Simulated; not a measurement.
Level of theory: DFT PBE, scalar-relativistic, plane waves, PAW. All cells share a 420 eV cutoff and Γ-centred k meshes spaced about 0.3 Å⁻¹ or finer (0.25 for metals, 2π included). No spin polarisation in the final relaxations.

All energies are static (0 K, no zero-point motion). All come from trial cells, and lower structures may exist.

Task: These unrelaxed guesses for Si₄Cl are each relaxed within their symmetry. Order them by the energy at which they end, lowest first.
A.

```
CELL_PARAMETERS angstrom
-2.19514 2.19514 5.53702
2.19514 -2.19514 5.53702
2.19514 2.19514 -5.53702
ATOMIC_POSITIONS crystal
Si 0.25000 0.75000 0.50000
Si 0.75000 0.25000 0.50000
Si 0.38296 0.38296 0.00000
Si 0.61704 0.61704 0.00000
Cl 0.00000 0.00000 0.00000
```

B.

```
CELL_PARAMETERS angstrom
1.93500 1.11717 17.10000
-1.93500 1.11717 17.10000
0.00000 -2.23435 17.10000
ATOMIC_POSITIONS crystal
Si 0.23400 0.23400 0.23400
Si 0.62850 0.62850 0.62850
Si 0.58260 0.58260 0.58260
Si 0.02290 0.02290 0.02290
Si 0.97710 0.97710 0.97710
Si 0.76600 0.76600 0.76600
Si 0.37150 0.37150 0.37150
Si 0.41740 0.41740 0.41740
Cl 0.19400 0.19400 0.19400
Cl 0.80600 0.80600 0.80600
```

Result: B (ends in R-3m, 0 meV/atom), A (ends in I4/mmm, 0.38 eV/atom).

No dispersion correction is applied, so the spacing and binding between layers, chains or molecules are poorly described (R-3m), and this can change margins and order among such cells. A magnetic state wasn't ruled out in cells without spin, among them I4/mmm. With atoms moved at random, R-3m came back. Without a clear test, and held by symmetry: I4/mmm. Some candidate types were left out of the draw beforehand, so a known form may be missing.

Timing: 4 of the runs behind this (PBE cell relaxation; inputs of 5 to 10 atoms) took 7.3 s to 5.3 min of wall time each, on one thread of Intel Xeon 6975P-C (Granite Rapids). Launch command: `dft run input.yaml --threads 1 --pin off --max-ram 2560MiB --backend cpu --events-out ev --progress --plain --runs-dir out`. The hosts were shared, so the times are rough. The program was a development build.
